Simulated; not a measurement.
All numbers below come from DFT PBE, scalar-relativistic, plane waves, PAW. Settings: cutoff 420 eV, Γ-centred meshes spaced at most about 0.3 Å⁻¹, and about 0.25 Å⁻¹ or finer for metals (2π included), Gaussian smearing. No spin polarisation.

Each guess is relaxed in cell and atoms at zero pressure, on a coarse mesh first where it starts far from rest and then on a converged one. The steps can't lower the symmetry of the start, but it can rise. Energies are static (0 K, no zero-point motion).

Two unrelaxed guesses for Sb5Se:

A.

```
CELL_PARAMETERS angstrom
6.41295 0.00000 0.00000
-3.20647 5.55378 0.00000
0.00000 0.00000 4.81084
ATOMIC_POSITIONS crystal
Sb 0.00000 0.68802 0.50000
Sb 0.68802 0.00000 0.50000
Sb 0.31198 0.31198 0.50000
Sb 0.66667 0.33333 0.00000
Sb 0.33333 0.66667 0.00000
Se 0.00000 0.00000 0.00000
```

B.

```
CELL_PARAMETERS angstrom
3.55079 0.00000 0.00000
0.00000 3.55079 0.00000
0.00000 0.00000 15.04102
ATOMIC_POSITIONS crystal
Sb 0.50000 0.50000 0.33448
Sb 0.50000 0.50000 0.66552
Sb 0.00000 0.00000 0.17599
Sb 0.00000 0.00000 0.82401
Sb 0.00000 0.00000 0.50000
Se 0.50000 0.50000 0.00000
```

**Question.** Do they relax into the same structure? If not, which is lower?

**Answer.** No. A ends lower, by 75 meV/atom. A: P-62m at 28.6 Å³/atom → P-62m at 28.9 Å³/atom; B: P4/mmm at 31.6 Å³/atom → P4/mmm at 26.2 Å³/atom. Counting Sb atoms around Se (those within 1.25 times the shortest such distance or 1.15 times the sum of covalent radii; a plus sign parts nearer from farther groups; the shortest distance is added where it is long for a bond), the end of A has Se 6 and the end of B has Se 8+2 from 3.2 Å. End of A. Conventional cell: a = 7.034 Å, c = 4.052 Å. Sb on a site of symmetry m2m has 2 Se at 3.05 Å and 4 Sb at 3.13 Å; Sb on a site of symmetry -6 is surrounded by 6 Sb at 3.13 Å; Se has 6 Sb at 3.05 Å. End of B. Conventional cell: a = 3.743 Å, c = 11.244 Å. Sb on a site of symmetry 4mm is surrounded by 8 Sb at 3.24–3.30 Å, 1 Se at 3.66 Å and 5 Sb at 3.74–3.93 Å; around Sb on a second site of symmetry 4mm lie 4 Se at 3.20 Å, 4 Sb at 3.24 Å and 6 Sb at 3.59–3.83 Å; Se has 8 Sb at 3.20 Å, 2 Sb at 3.66 Å and 4 Se at 3.74 Å; 1 more site not described.

Ends held by symmetry can be saddle points. Neither end is the lowest form computed: that has space group P-6m2 (No. 187) and lies 11 meV/atom below the better end. Even the lowest of the cells shown lies +0.14 eV/atom against the elements. These runs have no spin–orbit coupling, which can matter for Sb. Some structure types and database cells were kept out of the candidates from the start, so a known form may be missing.
